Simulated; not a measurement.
A single layer of LaTeI after relaxation:

```yaml
crystal:
  lattice:
    - [4.62036, 0.00000, 0.00000]
    - [-2.31018, 4.00135, 0.00000]
    - [0.00000, 0.00000, 32.00000]
  periodic: [true, true, false]
  atoms:
    - { symbol: La, position: [0.00000, 0.00000, 0.50448] }
    - { symbol: Te, position: [0.33333, 0.66667, 0.55404] }
    - { symbol: I, position: [0.66667, 0.33333, 0.44148] }
```

These are results of DFT PBE+D3(BJ), scalar-relativistic, plane waves, PAW, not measurements. Settings: cutoff 420 eV, Γ-centred mesh 9×9×1 on the computed 3-atom cell, Gaussian smearing of 0.02 eV; no spin polarisation. The sheet is isolated along c (Coulomb cut-off).

| Item | Value |
| --- | --- |
| Band gap on the sampled k points | 2.44 eV |
| Least direct gap | 2.50 eV |
| Ionisation potential from the Kohn-Sham band edge | 6.55 eV (top face), 5.76 eV (bottom face) |
| Electron affinity from the Kohn-Sham band edge | 4.11 eV (top face), 3.32 eV (bottom face) |
| Bader charges (e) | La1 1.67, Te2 -1.01, I3 -0.67 |

Path Γ–M–K–Γ, 16 steps a segment, one row in 2; levels in eV from the Fermi level, bands counted among those of the PAW valence electrons:

```tsv
k (1/Å)	point	band 20	band 21	band 22	band 23	band 24	band 25
0.000	Γ	-1.61	-1.22	-1.22	1.62	1.70	1.70
0.098		-1.60	-1.26	-1.23	1.56	1.69	1.72
0.196		-1.67	-1.29	-1.26	1.46	1.68	1.73
0.294		-1.81	-1.29	-1.27	1.37	1.67	1.70
0.393		-1.91	-1.30	-1.27	1.31	1.67	1.67
0.491		-1.94	-1.32	-1.31	1.26	1.66	1.66
0.589		-1.96	-1.36	-1.30	1.23	1.65	1.66
0.687		-2.01	-1.36	-1.29	1.22	1.65	1.66
0.785	M	-2.03	-1.36	-1.29	1.22	1.65	1.66
0.842		-2.03	-1.37	-1.28	1.23	1.65	1.66
0.898		-2.03	-1.40	-1.28	1.27	1.64	1.66
0.955		-2.04	-1.44	-1.28	1.33	1.64	1.66
1.012		-2.06	-1.46	-1.29	1.39	1.62	1.65
1.068		-2.09	-1.47	-1.30	1.44	1.61	1.65
1.125		-2.10	-1.47	-1.31	1.48	1.59	1.65
1.182		-2.11	-1.48	-1.31	1.52	1.57	1.65
1.238	K	-2.12	-1.48	-1.32	1.54	1.55	1.65
1.352		-2.11	-1.46	-1.32	1.50	1.57	1.66
1.465		-2.10	-1.41	-1.32	1.46	1.56	1.68
1.578		-2.05	-1.39	-1.29	1.42	1.56	1.69
1.692		-1.98	-1.37	-1.25	1.39	1.59	1.70
1.805		-1.87	-1.34	-1.25	1.39	1.64	1.70
1.918		-1.71	-1.29	-1.27	1.44	1.67	1.72
2.032		-1.61	-1.27	-1.24	1.54	1.69	1.73
2.145	Γ	-1.61	-1.22	-1.22	1.62	1.70	1.70
```

Spin-orbit coupling is left out, which matters for the bands of heavy elements. Empty f levels come out too low without a Hubbard U and can form the conduction band's edge or flat bands above it. The sheet is a generated trial structure of the 1T type, which may not exist.

The PBE+D3(BJ) single point behind this (3 atoms in its input) needed 70 s of wall time on 2 threads of Arm Neoverse V1, with a peak memory of 0.95 GiB. The command was `dft run input.yaml --threads 2 --pin off --max-ram 5632MiB --backend cpu --events-out ev --progress --plain --runs-dir out`. The host was shared, and the program was a development build.
